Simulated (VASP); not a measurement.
# Si3H3C in VASP: a series of runs, part 2 of 2

VASP 6.6.1.

**3. Phonons, LDA**

POSCAR

```
Si3H3C
1.0
    3.8402970000      0.0000000000      0.0000000000
   -1.9201480000      3.3257950000      0.0000000000
    0.0000000000      0.0000000000     23.6350760000
  Si              C               H
     6     2     6
Direct
     0.0000000000000000    0.0000000000000000    0.3522600797940693
     0.6666669999999968    0.3333330000000032    0.3849804352468451
     0.6666669999999968    0.3333330000000032    0.4837304194543255
     0.3333330000000032    0.6666669999999968    0.5162695805456744
     0.3333330000000032    0.6666669999999968    0.6150195647531550
     0.0000000000000000    0.0000000000000000    0.6477399202059307
     0.0000000000000000    0.0000000000000000    0.7278324740835259
     0.0000000000000000    0.0000000000000000    0.2721675259164741
     0.2915340516157052    0.2376009686741822    0.7444737842761261
     0.7623986513258149    0.0539338529415229    0.7444737842761261
     0.9460657670584812    0.7084655183842946    0.7444737842761261
     0.0539342329415188    0.2915344816157052    0.2555262157238739
     0.7084648083842927    0.7623986313258132    0.2555262157238739
     0.2376013486741852    0.9460661470584771    0.2555262157238739
```

INCAR.step1

```
PREC = Accurate ; ENCUT = 600
EDIFF = 1E-8 ; ISMEAR = -1
SIGMA = 0.05 ; LREAL = F
LASPH = T ; NELM = 80
ALGO = Normal ; ISIF = 2
LWAVE = F ; LCHARG = F
GGA = CA ; IBRION = 2
NSW = 40 ; EDIFFG = -0.002
```

INCAR.step2

```
PREC = Accurate ; ENCUT = 600
EDIFF = 1E-8 ; ISMEAR = -1
SIGMA = 0.05 ; LREAL = F
LASPH = T ; NELM = 80
ALGO = Normal ; ISIF = 2
LWAVE = F ; LCHARG = F
GGA = CA ; IBRION = 6
NFREE = 2 ; POTIM = 0.015
NSW = 1
```

KPOINTS

```
regular mesh
0
Gamma
  6 6 1
```

Potentials or basis: VASP PAW LDA potentials, release 64 (Si, C, H).

Run with:

```console
> cat potpaw_LDA.64/Si/POTCAR potpaw_LDA.64/C/POTCAR potpaw_LDA.64/H/POTCAR > POTCAR
> cp INCAR.step1 INCAR
> mpirun -np 8 vasp_std > vasp.out
> cp CONTCAR POSCAR
> cp INCAR.step2 INCAR
> mpirun -np 8 vasp_std > vasp.out
```

OUTCAR:

```text
PREC = Accurate
   ENCUT = 600
   EDIFF = 1E-8
   ISMEAR = -1
   LREAL = F
   LASPH = T
   NELM = 80
   ISIF = 2
   GGA = CA
   IBRION = 6
   NFREE = 2
   POTIM = 0.015
   NSW = 1

 ion  position               nearest neighbor table
   1  0.000  0.000  0.352-   8 1.89   2 2.35   2 2.35   2 2.35
   2  0.667  0.333  0.385-   3 2.34   1 2.35   1 2.35   1 2.35
   3  0.667  0.333  0.484-   2 2.34   4 2.35   4 2.35   4 2.35
   4  0.333  0.667  0.516-   5 2.34   3 2.35   3 2.35   3 2.35
   5  0.333  0.667  0.615-   4 2.34   6 2.35   6 2.35   6 2.35
   6  0.000  0.000  0.648-   7 1.89   5 2.35   5 2.35   5 2.35
   7  0.000  0.000  0.728-   9 1.10  11 1.10  10 1.10   6 1.89
   8  0.000  0.000  0.272-  12 1.10  14 1.10  13 1.10   1 1.89
   9  0.292  0.237  0.745-   7 1.10
  10  0.763  0.055  0.745-   7 1.10
  11  0.945  0.708  0.745-   7 1.10
  12  0.055  0.292  0.255-   8 1.10
  13  0.708  0.763  0.255-   8 1.10
  14  0.237  0.945  0.255-   8 1.10

  LATTYP: Found a hexagonal cell.
 ALAT       =     3.8402970000
 C/A-ratio  =     6.1544916969

  Lattice vectors:

 A1 = (   3.8402970000,   0.0000000000,   0.0000000000)
 A2 = (  -1.9201480000,   3.3257950000,   0.0000000000)
 A3 = (   0.0000000000,   0.0000000000,  23.6350760000)

Analysis of symmetry for initial positions (statically):
=====================================================================
 Subroutine PRICEL returns:
 Original cell was already a primitive cell.

 Routine SETGRP: Setting up the symmetry group for a
 hexagonal supercell.

 Subroutine GETGRP returns: Found  6 space group operations
 (whereof  6 operations were pure point group operations)
 out of a pool of 24 trial point group operations.

The static configuration has the point symmetry S_6 .

Analysis of symmetry for dynamics (positions and initial velocities):
=====================================================================
 Subroutine PRICEL returns:
 Original cell was already a primitive cell.

 Routine SETGRP: Setting up the symmetry group for a
 hexagonal supercell.

 Subroutine GETGRP returns: Found  6 space group operations
 (whereof  6 operations were pure point group operations)
 out of a pool of 24 trial point group operations.

The dynamic configuration has the point symmetry S_6 .

 Subroutine INISYM returns: Found  6 space group operations
 (whereof  6 operations are pure point group operations),
 and found     1 'primitive' translations

----------------------------------------------------------------------------------------
[... 140 lines left out ...]

 number of electron      38.0000000 magnetization

 Free energy of the ion-electron system (eV)
  ---------------------------------------------------
  ext. energy  EPLUGINS =         0.00000000
  ---------------------------------------------------
  free energy    TOTEN  =       -77.90312818 eV

  energy without entropy =      -77.90310768  energy(sigma->0) =      -77.90311793

------------------------ aborting loop because EDIFF is reached ----------------------------------------

  FORCE on cell =-STRESS in cart. coord.  units (eV):
  Direction    XX          YY          ZZ          XY          YZ          ZX
  --------------------------------------------------------------------------------------
  -------------------------------------------------------------------------------------
  Total       -1.0750627     -1.0750629     -0.1281598     -0.0000001      0.0000000     -0.0000000
  in kB       -5.7059386     -5.7059394     -0.6802132     -0.0000004      0.0000000     -0.0000000
  external PRESSURE =      -4.0306971 kB  Pullay stress =       0.0000000 kB
[... 125 lines left out ...]
  FREE ENERGIE OF THE ION-ELECTRON SYSTEM (eV)
  ---------------------------------------------------
  free  energy   TOTEN  =       -77.9014902280 eV

  energy  without entropy=      -77.9014689406  energy(sigma->0) =      -77.90147958

[... ionic steps 4 to 20 ...]

--------------------------------------- Ionic step       21  -------------------------------------------

 number of electron      38.0000000 magnetization

------------------------ aborting loop because EDIFF is reached ----------------------------------------
[... 91 lines left out ...]
--------------------------------------- Ionic step       23  -------------------------------------------

 number of electron      38.0000000 magnetization

 Free energy of the ion-electron system (eV)
  ---------------------------------------------------
  ext. energy  EPLUGINS =         0.00000000
  ---------------------------------------------------
  free energy    TOTEN  =       -77.90240485 eV

  energy without entropy =      -77.90238431  energy(sigma->0) =      -77.90239458

 E-fermi :   1.0861     XC(G=0):  -5.7652

 val. band max:        0.6571865297   @ k =   0.0000   0.0000   0.0000
 cond. band min:       1.5369083121   @ k =  -0.5000   0.5000   0.0000
 fundamental gap:      0.8797217823
 Fermi energy:         1.0861182830

 k-point     1 :       0.0000    0.0000    0.0000
  band No.  band energies     occupation
      1     -13.0015      2.00000
      2     -12.9858      2.00000
      3     -10.8437      2.00000
      4      -9.9444      2.00000
      5      -9.0951      2.00000
      6      -5.6428      2.00000
[... 669 lines left out ...]
     30       6.3214      0.00000
     31       6.6207      0.00000
 [bands above 31 left out]

------------------------ aborting loop because EDIFF is reached ----------------------------------------

  FORCE on cell =-STRESS in cart. coord.  units (eV):
  Direction    XX          YY          ZZ          XY          YZ          ZX
  --------------------------------------------------------------------------------------
  -------------------------------------------------------------------------------------
  Total       -1.0233720     -1.0052233     -0.0555751      0.0603138      0.0815371      0.0720871
  in kB       -5.4315880     -5.3352629     -0.2949669      0.3201180      0.4327615      0.3826051
  external PRESSURE =      -3.6872726 kB  Pullay stress =       0.0000000 kB
[... 29 lines left out ...]
  FREE ENERGIE OF THE ION-ELECTRON SYSTEM (eV)
  ---------------------------------------------------
  free  energy   TOTEN  =       -77.9024048548 eV

  energy  without entropy=      -77.9023843085  energy(sigma->0) =      -77.90239458

 INTERNAL STRAIN TENSORS FROM DISPLACED ATOMS
 ============================================

 INTERNAL STRAIN TENSOR FOR ION    1 for displacements in x,y,z  (eV/Angst):
          X           Y           Z          XY          YZ          ZX
  --------------------------------------------------------------------------------
  x    -0.08736     0.08737     0.00000     7.51789    -0.02228     3.56108
  y     7.51789    -7.51789     0.00000     0.08737     3.56108     0.02228
  z     5.93253     5.93253   -21.83498     0.00000     0.00000     0.00000
[... 8 lines left out ...]
 INTERNAL STRAIN TENSOR FOR ION   14 for displacements in x,y,z  (eV/Angst):
          X           Y           Z          XY          YZ          ZX
  --------------------------------------------------------------------------------
  x   -27.76736    -0.30052    -2.65728     4.31937    -1.29479     9.21009
  y     3.61105     1.18422     0.74333    -4.29483     1.84130    -1.53002
  z     7.78779     0.27217     4.94545    -1.48143     1.45192    -7.18755

 Eigenvectors and eigenvalues of the dynamical matrix
   1 f  =   90.682458 THz   569.774685 2PiTHz 3024.841191 cm-1   375.032341 meV
   2 f  =   90.682451 THz   569.774641 2PiTHz 3024.840956 cm-1   375.032312 meV
   3 f  =   90.681570 THz   569.769107 2PiTHz 3024.811578 cm-1   375.028670 meV
   4 f  =   90.681563 THz   569.769063 2PiTHz 3024.811344 cm-1   375.028641 meV
   5 f  =   87.860224 THz   552.042067 2PiTHz 2930.701606 cm-1   363.360526 meV
   6 f  =   87.849843 THz   551.976840 2PiTHz 2930.355324 cm-1   363.317592 meV
[... 31 lines left out ...]
  38 f  =    1.983680 THz    12.463828 2PiTHz   66.168437 cm-1     8.203837 meV
  39 f  =    1.983679 THz    12.463826 2PiTHz   66.168426 cm-1     8.203836 meV
  40 f/i=    0.001648 THz     0.010355 2PiTHz    0.054975 cm-1     0.006816 meV
  41 f/i=    0.004112 THz     0.025838 2PiTHz    0.137172 cm-1     0.017007 meV
  42 f/i=    0.004112 THz     0.025838 2PiTHz    0.137172 cm-1     0.017007 meV

 ELASTIC MODULI CONTR FROM IONIC RELAXATION (kBar)
 Direction    XX          YY          ZZ          XY          YZ          ZX
 --------------------------------------------------------------------------------
 XX        -540.7000    -84.0280   -140.1486     -0.0001   -131.5576     57.0200
 YY         -84.0280   -540.7002   -140.1486     -0.0001    131.5576    -57.0201
 ZZ        -140.1486   -140.1486  -1431.4120     -0.0001      0.0000      0.0000
 XY          -0.0001     -0.0001     -0.0001   -228.3361    -57.0201   -131.5576
 YZ        -131.5576    131.5576      0.0000    -57.0201   -386.6637      0.0000
 ZX          57.0200    -57.0201      0.0000   -131.5576      0.0000   -386.6639
 --------------------------------------------------------------------------------
```

Run time: 8.4 min. Hardware: 8 MPI ranks of AMD EPYC 9R45 (Zen 5), shared host; peak memory 0.24 GiB.

What came out:

```
Highest phonon frequency at Γ, LO-TO splitting left out : 3025 cm⁻¹
```

Phonon frequencies in cm⁻¹ (negative: imaginary):
```csv
q point,frequencies
"(0.000, 0.000, 0.000)",0 0 0 66 66 97 97 119 119 119 119 140 201 202 274 364 467 487 487 489 489 502 502 504 682 683 730 730 733 733 1206 1208 1364 1364 1364 1364 2930 2931 3025 3025 3025 3025
```
